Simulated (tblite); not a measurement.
## MgZnO2: one setting at a time in tblite

Simulated with tblite 0.8.0. This is a test of settings. The cell was built from a prototype and was relaxed with r2SCAN in plane waves (unnamed code). It may be hypothetical. All runs are without spin polarisation.

The symmetry is P4/mmm (No. 123, tetragonal); conventional cell a = 2.999 Å, c = 4.234 Å, 9.52 Å³ an atom. Mg has 6 O at 2.12 Å; O has 2 Mg at 2.12 Å and 4 Zn at 2.12 Å; Zn has 6 O at 2.12 Å; O has 2 Zn at 2.12 Å and 4 Mg at 2.12 Å.

The base run uses GFN2-xTB on a cluster of 72 atoms.

```python
import json
from ase import Atoms
from ase.build import make_supercell
from ase.units import Bohr, GPa, Hartree
from tblite.interface import Calculator

atoms = Atoms(['Mg', 'O', 'Zn', 'O'],
              cell=[[2.99931385, 0.0, 0.0], [0.0, 2.99931385, 0.0], [0.0, 0.0, 4.23404859]],
              scaled_positions=[[0.0, 0.0, 0.0], [0.0, 0.0, 0.5], [0.5, 0.5, 0.5], [0.5, 0.5, 0.0]],
              pbc=True)
cluster = make_supercell(atoms, [[3, 0, 0], [0, 3, 0], [0, 0, 2]])
calc = Calculator('GFN2-xTB', cluster.numbers, cluster.positions / Bohr, lattice=cluster.cell[:] / Bohr, periodic=cluster.pbc)
calc.set('temperature', 0.02 / Hartree)
calc.set('max-iter', 150)
res = calc.singlepoint()
levels = res.get('orbital-energies') * Hartree
nv = round(res.get('orbital-occupations').sum() / 2)
cells = len(cluster) // len(atoms)
out = {'energy_per_cell': res.get('energy') * Hartree / cells, 'homo': levels[nv - 1], 'lumo': levels[nv],
       'stress': (-res.get('virial') * Hartree / cluster.get_volume() / GPa).tolist(), 'charges': res.get('charges')[:len(atoms)].tolist(), 'electrons': 2 * nv / cells}
json.dump(out, open('results.json', 'w'))
for key, value in out.items():
    print(key, value)
```

Command: `python run.py`. It took 8.8 s on 1 thread of Arm Neoverse V2 (shared host), peak memory 0.11 GiB.

It converged with a gap of 0.38 eV and a pressure of -35.61 GPa (positive in compression). xTB was fitted to molecules, so gaps, charges and pressures of solids can be far off.

Each further run moved one setting: accuracy (scale of the thresholds); temperature (electronic temperature in eV); mixer-damping (damping of the charge mixer); charge (charge of the whole cluster); cluster (size of the cluster in conventional cells). Changes are from the base run, which isn't itself converged in every setting; energies of another Hamiltonian, functional, basis or charge aren't compared, and those at a high electronic temperature are mostly its entropy term.

```tsv
setting	how it ended	gap change (eV)	energy change (meV/atom)	pressure change (GPa)	time (s)
accuracy = 10.0	converged	0.00	0.0	0.00	8.2
temperature = 0.1	converged	0.04	-2.1	0.86	8.8
mixer-damping = 0.7	converged	0.00	0.0	0.00	9
charge = 2.0 (poor on purpose)	converged	–	–	–	9
cluster = 1x1x1 (poor on purpose)	not converged	–	–	–	1.2
```

accuracy = 10.0 changes nothing that matters here. mixer-damping = 0.7 changes nothing that matters here. With cluster = 1x1x1 the cycle ended unconverged.

The end of the log, shortened, for cluster = 1x1x1:

```
    142     -9.103763378971  -1.1449313E-04   1.9383666E-03
    143     -9.103721249102   4.2129869E-05   4.3286335E-03
    144     -9.103771720670  -5.0471568E-05   1.2160087E-03
    145     -9.103768831970   2.8887006E-06   1.6434419E-03
    146     -9.103769260502  -4.2853231E-07   1.6090891E-03
    147     -9.103768565865   6.9463664E-07   1.6734427E-03
    148     -9.103768742196  -1.7633086E-07   1.6730676E-03
    149     -9.103771254748  -2.5125521E-06   9.2444072E-04
    150     -9.103761008960   1.0245788E-05   1.9685501E-03
------------------------------------------------------------
 total:                                   0.725 sec
tblite.exceptions.TBLiteRuntimeError: SCF not converged in 150 cycles
```
